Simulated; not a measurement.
Level of theory: DFT PBE, scalar-relativistic, plane waves, PAW. Settings: cutoff 420 eV, Γ-centred meshes spaced at most about 0.3 Å⁻¹, and about 0.25 Å⁻¹ or finer for metals (2π included), Gaussian smearing. No spin polarisation in the final relaxations.

All energies are static (0 K, no zero-point motion).

Two forms of Al3NiPd2 were relaxed alike.

A. Space group P-3m1 (No. 164), trigonal, a = 4.271 Å, c = 5.243 Å. Al on a site of symmetry 3m is surrounded by 5 Pd at 2.56–2.68 Å, 3 Ni at 2.60 Å and 6 Al at 2.96–3.06 Å; Al on a site of symmetry -3m has 6 Pd at 2.62 Å, 2 Ni at 2.62 Å and 6 Al at 3.06 Å; Ni is surrounded by 8 Al at 2.60–2.62 Å and 6 Pd at 3.02 Å; Pd is surrounded by 8 Al at 2.56–2.68 Å, 3 Ni at 3.02 Å and 3 Pd at 3.03 Å.

B. Space group P4/mmm (No. 123), tetragonal, a = 2.994 Å, c = 9.209 Å. Al on a site of symmetry 4mm has 4 Ni at 2.53 Å, 4 Pd at 2.66 Å, 1 Al at 2.78 Å, 4 Al at 2.99 Å and 1 Al at 3.21 Å; Al on a site of symmetry 4/mmm has 8 Pd at 2.66 Å, 4 Al at 2.99 Å and 2 Al at 3.21 Å; around Ni lie 8 Al at 2.53 Å, 4 Ni at 2.99 Å and 2 Pd at 3.00 Å; Pd is surrounded by 8 Al at 2.66 Å, 4 Pd at 2.99 Å, 1 Ni at 3.00 Å and 1 Pd at 3.21 Å.

Task: Which is lower in energy, and by how much?

Result: B is lower, by 17 meV/atom. A has space group P-3m1 (No. 164), 13.8 Å³/atom and no gap on its mesh; B has space group P4/mmm (No. 123), 13.8 Å³/atom and no gap. Counting all near atoms (those within 1.25 times the shortest distance at each site; a plus sign parts nearer from farther groups; a slash parts the counts of unlike sites), A has Al 8+6, Ni 8+6, Pd 8+6 and B has Al 13/8+6, Ni 8+6, Pd 8+6. Both come from invented guesses.

Trial moments died out on the coarse mesh in P-3m1 and P4/mmm; another magnetic start might hold. With atoms moved at random, P-3m1 came back. Other cells relaxed within their symmetry can be saddle points.

Wall time of the runs with 6 atoms in the input, where recorded: PBE single point (2 runs), 7.2 to 8 s each; PBE cell relaxation (2 runs), 54 to 56 s each. They ran on one thread of Intel Xeon 6975P-C (Granite Rapids). Launch command: `dft run input.yaml --threads 1 --pin off --max-ram 2560MiB --backend cpu --events-out ev --progress --plain --runs-dir out`. The times give a sense of scale, and aren't a controlled comparison. The hosts were shared with other jobs. The program was a development build.
